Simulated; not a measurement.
SnCl2, 3R-MoS2 type, relaxed with r2SCAN+rVV10, was run under altered settings. All numbers are computed, without spin polarisation but where a row says otherwise.

```
Sn Cl
1.0
     2.00393    1.15697    6.24385
    -2.00393    1.15697    6.24385
     0.00000   -2.31394    6.24385
Sn Cl
1 2
Direct
  0.00008 0.00008 0.00008
  0.42411 0.42411 0.42411
  0.24247 0.24247 0.24247
```

The base run's other keys:
```yaml
kpoints:
  mp_grid: { grid: [4, 4, 4] }
hamiltonian:
  xc: hse06
scf:
  occupations: { method: fixed }
  n_extra_bands: 4
```

It takes 17 iterations with 1683 plane waves at 420 eV and 13 k points, and leaves a mean stress of +1.06 GPa. The gap over this mesh is 3.252 eV. It ran on 4 threads of Arm Neoverse N1, with other jobs on the host.

Outcomes, with energy and stress as changes against the base:
```tsv
setting	outcome	ΔF (meV/atom)	Δ mean stress (GPa)	gap on the mesh (eV)	iterations	wall time
PBE hybrid, exx coeff 0.4, omega 0.5 1/Å	converged	–	-0.1	3.006	18	34 s
scf.exx.ecutfock_ratio: 1	converged	+3.9	0.0	3.252	17	29 s
PBE hybrid, exx coeff 0.15, omega 0.3 1/Å	converged	–	+0.3	2.835	14	28 s
kpoints.mp_grid.grid: [8, 8, 1]	converged, warned	+14.4	+0.2	3.256	17	47 s
```
A dash marks a value that wasn't obtained or can't be compared. Stress is positive in compression. Its mean hides that meshes of lower symmetry stress the axes unequally. The base took 33 s.

- PBE hybrid, exx coeff 0.4, omega 0.5 1/Å. That is 40 % exact exchange, screened with ω = 0.5 1/Å, against HSE06's 25 % screened at 0.208 1/Å. The mean stress moves by -0.1 GPa and the gap on the mesh by -0.246 eV (to 3.006). Totals of different functionals aren't comparable.
- scf.exx.ecutfock_ratio: 1. The free energy moves by +3.9 meV an atom, the mean stress by 0.0 GPa and the gap on the mesh by 0.000 eV (to 3.252). The result is sensitive to this setting.
- PBE hybrid, exx coeff 0.15, omega 0.3 1/Å. That is 15 % exact exchange, screened with ω = 0.3 1/Å, against HSE06's 25 % screened at 0.208 1/Å. The mean stress moves by +0.3 GPa and the gap on the mesh by -0.418 eV (to 2.835). Totals of different functionals aren't comparable.
- kpoints.mp_grid.grid: [8, 8, 1]. The free energy moves by +14.4 meV an atom, the mean stress by +0.2 GPa and the gap on the mesh by +0.004 eV (to 3.256). The mesh breaks the crystal's symmetry, so the stress, and any force that symmetry no longer fixes, lose it too. The mesh is too coarse. Warned: symmetry narrowed by mesh.

The runs are scalar-relativistic, without spin-orbit coupling.

The program warns that its thresholds are loose for a hybrid's stress.

The meshes of the hybrids are coarse, so their gaps aren't converged to the digits shown.
